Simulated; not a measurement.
AlGaP2 as one 4-atom ordering (R3m) on the zincblende lattice (r2SCAN geometry), in the program:

```
Al Ga P
1.0
     1.93255    1.11576    6.31133
    -1.93255    1.11576    6.31133
     0.00000   -2.23151    6.31133
Al Ga P
1 1 2
Direct
  0.00019 0.00019 0.00019
  0.49989 0.49989 0.49989
  0.37490 0.37490 0.37490
  0.87502 0.87502 0.87502
```

G0W0@PBE with 447 empty bands, a screening cutoff of 180 eV and a 4×4×4 mesh (PAW, contour deformation) gives 2.232 eV over the mesh points, from a PBE gap of 1.578 eV; it sums over 460 bands with 457 plane waves in the screening and a wave cutoff of 420 eV. The G0W0 figures hold for the stated bands, cutoff and mesh and aren't extrapolated. The cell comes from a prototype generator: it can be a known phase or a hypothetical one. Spin polarisation is off.

**Question.** Estimate the gap with starting point PBE0.

**Answer.** 2.709 eV (+0.477 eV), from a Kohn-Sham gap of 2.938 eV.

**Question.** Estimate the gap with empty bands 185, screening cutoff 100 eV.

**Answer.** 2.133 eV (-0.099 eV), from a Kohn-Sham gap of 1.578 eV.

**Question.** Estimate the gap with empty bands 868, screening cutoff 260 eV.

**Answer.** 2.258 eV (+0.026 eV), from a Kohn-Sham gap of 1.578 eV.

**Question.** Estimate the gap with mesh 6×6×6, empty bands 132, screening cutoff 80 eV.

**Answer.** 2.104 eV (-0.128 eV), from a Kohn-Sham gap of 1.589 eV.

The program warns that the k mesh is coarse for exact exchange in some of these runs, so their gaps aren't converged.

With a shallow d shell on the cation, G0W0 converges slowly in bands and cutoff, so these values are in doubt.

Run times: 5 timed runs behind this (inputs of 4 atoms) took 13 to 62 s of wall time each (median 49 s), on one NVIDIA H100 GPU, with 2 threads of AMD EPYC 7R13 (Zen 3). The hosts were shared with other jobs. The program was a development build.
